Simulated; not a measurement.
# YbN: one input, then a changed one

The cell was built from the rocksalt type and relaxed in the same program; it needn't be a known or the stable phase. The listed cell was then made from it by scaling, straining or moving an atom.

First run: DFT, PBE, PAW with the program's default frozen-core files, scalar-relativistic.

Command: `dft run input.yaml --threads 1 --pin off --max-ram 2048MiB --backend cpu --events-out ev --progress --plain --runs-dir out` The run took 4.1 s on 1 thread of Arm Neoverse V2, with other jobs on the host, peak memory 0.39 GiB.

```yaml
crystal:
  lattice:
    - [0.0, 2.4475514814, 2.4475514814]
    - [2.4475514814, 0.0, 2.4475514814]
    - [2.4475514814, 2.4475514814, 0.0]
  atoms:
    - { symbol: Yb, position: [0.0, 0.0, 0.0] }
    - { symbol: "N", position: [0.5, 0.5, 0.5] }
kpoints:
  mp_grid: { grid: [14, 14, 14] }
scf:
  occupations: { method: fermi_dirac, width: 0.08 }
hamiltonian:
  xc: pbe
  pseudopotentials: { kind: paw }
output:
  forces: true
  stress: true
  eigenvalues: true
  efg: { contact_densities: true }
```

Result: converged; pressure -7.25 GPa; 6 SCF iterations.

Semilocal functionals without a Hubbard term describe localised f shells poorly; where the shell is localised, the real material differs.

Spin–orbit coupling is left out, though it moves levels of the heavy atoms by tenths of an eV or more.

The input is then changed:

```diff
@@ -8,7 +8,8 @@
     - { symbol: "N", position: [0.5, 0.5, 0.5] }
 kpoints:
-  mp_grid: { grid: [14, 14, 14] }
+  mp_grid: { grid: [9, 9, 9] }
 scf:
   occupations: { method: fermi_dirac, width: 0.08 }
+  mixing: { preconditioner: none }
 hamiltonian:
   xc: pbe
```

**Question.** Predict the outcome of the changed run.

**Answer.** It converged; energy at zero smearing +1.3 meV/atom from the first run; pressure -7.26 GPa; 8 SCF iterations.
